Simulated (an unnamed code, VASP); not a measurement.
**Two plane-wave programs on MgSe**

File INCAR:

```
SYSTEM = MgSe
  PREC = Accurate
  ENCUT = 520
  EDIFF = 1E-6
  ISMEAR = -1
  SIGMA = 0.02
  LREAL = .FALSE.
  LASPH = .TRUE.
  NELM = 100
  ALGO = Fast
  ISIF = 2
  LWAVE = .FALSE.
  LCHARG = .FALSE.
  GGA = PE
  NBANDS = 11
```

KPOINTS

```
Automatic mesh
0
G
  8 8 8
  0 0 0
```

The input POSCAR:

```
MgSe
1.0
    0.0556646966      2.9828189345      2.9828189345
    2.9828189345      0.0556646966      2.9828189345
    2.9828189345      2.9828189345      0.0556646966
Mg Se
1 1
Direct
    0.0017622322      0.0017622322      0.0017622322
    0.2482377678      0.2482377678      0.2482377678
```

Input for the unnamed code:

```yaml
crystal:
  lattice:
    - [0.0556646966, 2.9828189345, 2.9828189345]
    - [2.9828189345, 0.0556646966, 2.9828189345]
    - [2.9828189345, 2.9828189345, 0.0556646966]
  atoms:
    - { symbol: Mg, position: [0.0017622322, 0.0017622322, 0.0017622322] }
    - { symbol: Se, position: [0.2482377678, 0.2482377678, 0.2482377678] }
kpoints:
  mp_grid: { grid: [8, 8, 8] }
  band_path:
    path:
      - [0.0, 0.0, 0.0]
      - [-0.5, -0.5, 0.0]
      - [-0.375, -0.375, 0.25]
      - [-0.375, 0.0, 0.375]
      - [0.0, 0.0, 0.5]
      - [-0.5, -0.25, 0.25]
    npoints: 1
hamiltonian:
  xc: pbe
scf:
  occupations: { method: fermi_dirac, width: 0.02 }
  n_extra_bands: 4
output:
  forces: true
  stress: true
  eigenvalues: true
```

Change from the starting cell: epitaxial_111 strain -1.6%.

Alike in both runs: task single point; functional PBE; k mesh 8 × 8 × 8; occupations fermi-dirac, width 0.02 eV; no spin polarisation.

|  | VASP | unnamed code |
| --- | --- | --- |
| version | VASP 6.6.1 | unnamed code |
| potentials or method | VASP PAW PBE potentials, release 64 (Mg, Se) | plane waves, PAW |
| plane-wave cutoff (eV) | 520 | 420 |
| valence electrons in the cell | 8 | 26 |

The unnamed code gave:

| Property | Result |
| --- | --- |
| gap on the k mesh at the Fermi level (eV) | 2.66 |
| pressure (GPa) | 2.1 |
| largest component of the traceless stress (GPa) | 0.46 |
| rms of the force components (eV/Å) | 0.004 |

Estimate VASP's values.

gap on the k mesh at the Fermi level (eV): 2.65; pressure (GPa): 2.0; largest component of the traceless stress (GPa): 0.47; rms of the force components (eV/Å): 0.004.

Atom by atom the forces differ by 0.000 eV/Å (rms over components). The two sets of potentials don't hold the same shells in valence.
